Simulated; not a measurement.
An input:

```yaml
crystal:
  lattice:
    - [-2.2232979001, 2.2232979001, 2.2232979001]
    - [2.2232979001, -2.2232979001, 2.2232979001]
    - [2.2232979001, 2.2232979001, -2.2232979001]
  atoms:
    - { symbol: Ca, position: [0.0, 0.0, 0.0] }
hamiltonian:
  xc: revpbe
  pseudopotentials:
    kind: paw
    paw:
      Ca: "pseudopotentials/Ca.paw"
basis:
  ecutwfc: 420
  fft_grid_basis: typed
kpoints:
  mp_grid: { grid: [16, 16, 16], shift: [0, 0, 0] }
magnetization:
  spin_polarized: false
scf:
  occupations: { method: fermi_dirac, width: 0.1 }
```

Output

```
Engine: dft, aarch64-unknown-linux-gnu
Pseudopotentials: kind: paw
Pseudopotential: Ca, paw, valence charge 10, recommended cutoff 420 eV (normal) 
Functional definition: revPBE
  parameter kappa = 1.245
  parameter beta = 0.06672455060314922
  exchange = pbe_x(kappa = kappa, mu = beta*pi^2/3)
  correlation = pbe_c(beta = beta)
Crystal: 1 atoms, lattice volume = 43.960 Å³
Basis set: ecut = 420 eV, 887 PW (Γ)
Bands: 9, of which v1, the nominal top of the filled ones, is band 5 counted from 1 (4 counted from 0)
Symmetry: 48 space group operations
Space group: Im-3m (ITA 229), of the structure as read, at distance tolerance 3.5e-5 Å
k-points: 145 of 4096
Non-local potential: Ca, projectors of the file, l = 0: 3, l = 1: 2, l = 2: 2
PAW form: soft (Blöchl's): semilocal exchange-correlation on the pseudo side does not see the compensation charge
PAW frozen core: Ca, regenerated for the run's functional, and the local potential with it (the file was generated under x = pbe(κ = 0.804, μ = 0.2195149727645171), c = pbe(β = 0.06672455060314922))
PAW one-centre angular grid: Ca, 110 points (default); XC on 64 Gauss nodes
Initial density: superposition of atomic densities (neutral atoms: chi_scale 0, normalization atom), corrected by the library's trained network
Initial wavefunctions: pseudopotential atomic-orbital guess
Functional: x = revpbe(κ = 1.245, μ = 0.2195149727645171), c = pbe(β = 0.06672455060314922)
SCF iter   1: F=—  HF=-1819.988836 eV  |F-HF|=—  |Δ(HF+E_count)|=         —  Δρ=1.42e-3  dr2=8.52e-4  ethr=1.77e-3  ⟨swp⟩=6.0  Hψ=10741  notcnv=0
SCF iter   2: F=—  HF=-1819.989239 eV  |F-HF|=—  |Δ(HF+E_count)|=   4.03e-4  Δρ=8.91e-4  dr2=3.76e-4  ethr=8.52e-6  ⟨swp⟩=2.2  Hψ=2932  notcnv=0
SCF iter   3: F=—  HF=-1819.989480 eV  |F-HF|=—  |Δ(HF+E_count)|=   2.41e-4  Δρ=1.72e-4  dr2=2.07e-5  ethr=3.76e-6  ⟨swp⟩=2.8  Hψ=1911  notcnv=0
SCF iter   4: F=—  HF=-1819.989479 eV  |F-HF|=—  |Δ(HF+E_count)|=   1.30e-6  Δρ=5.36e-5  dr2=6.00e-7  ethr=2.07e-7  ⟨swp⟩=2.1  Hψ=1757  notcnv=0
iter 5 did not close the SCF: its close was put off for the readings that it lacked (scf_convergence_deferred on its scf_iter line)
SCF iter   5: F=-1819.989480 eV  HF=-1819.989480 eV  |F-HF|=1.03e-8  |Δ(HF+E_count)|=   9.55e-7  Δρ=4.21e-6  dr2=2.45e-9  ethr=6.00e-9  ⟨swp⟩=3.0  Hψ=2038  notcnv=0
SCF iter   6: F=-1819.989480 eV  HF=-1819.989480 eV  |F-HF|=3.41e-11  |Δ(HF+E_count)|=   1.09e-8  Δρ=4.14e-7  dr2=5.93e-11  ethr=2.45e-11  ⟨swp⟩=1.0  Hψ=3927  notcnv=0
SCF 1 converged in 6 iterations: F = -1819.989480 eV  dr2 = 5.93e-11
SCF converged after 6 iterations
Free energy (F): -1819.989480 eV
Harris-Foulkes:  -1819.989480 eV  (|F-HF|=3.41e-11)
Internal energy: -1819.941592 eV  (E = F + TS)
E sigma→0 (E₀):  -1819.965536 eV
Entropy (-TS):   -0.047887 eV (-47.887 meV/atom)
Fermi energy:    4.777592 eV
--- Per-component energies (eV) ---
  E_band       = -178.342556
  E_kinetic    = 275.367950
  E_local      = -860.262441  (includes V_loc(G=0)·N_el)
  E_nonlocal   = 62.783340
  E_hartree    = 288.555651
  E_xc         = -136.233603
  E_vxc        = -169.333979  (∫ρ·V_xc dr)
  E_paw        = -860.859003  (= ΣΔE_a)
  E_vpaw       = -64.008527  (= ΣTr[D̂ρ^β])
  E_aug_tail   = -0.000006  (compensation charges beyond the density's cutoff)
  E_ewald      = -589.256072
  E_core_change = -0.037408  (= ΣΔE_core)
  E_smearing   = -0.047887  (= −TS)
  E_closure    = 0.000000  (closes the sum)
  Σ components = -1819.989480   (vs F -1819.989480, Δ=0.00e0)
```

Timing: the run behind this needed 1.5 s (wall time) on 2 threads of Arm Neoverse V1. The host was shared, so the time is rough. The program was a development build.
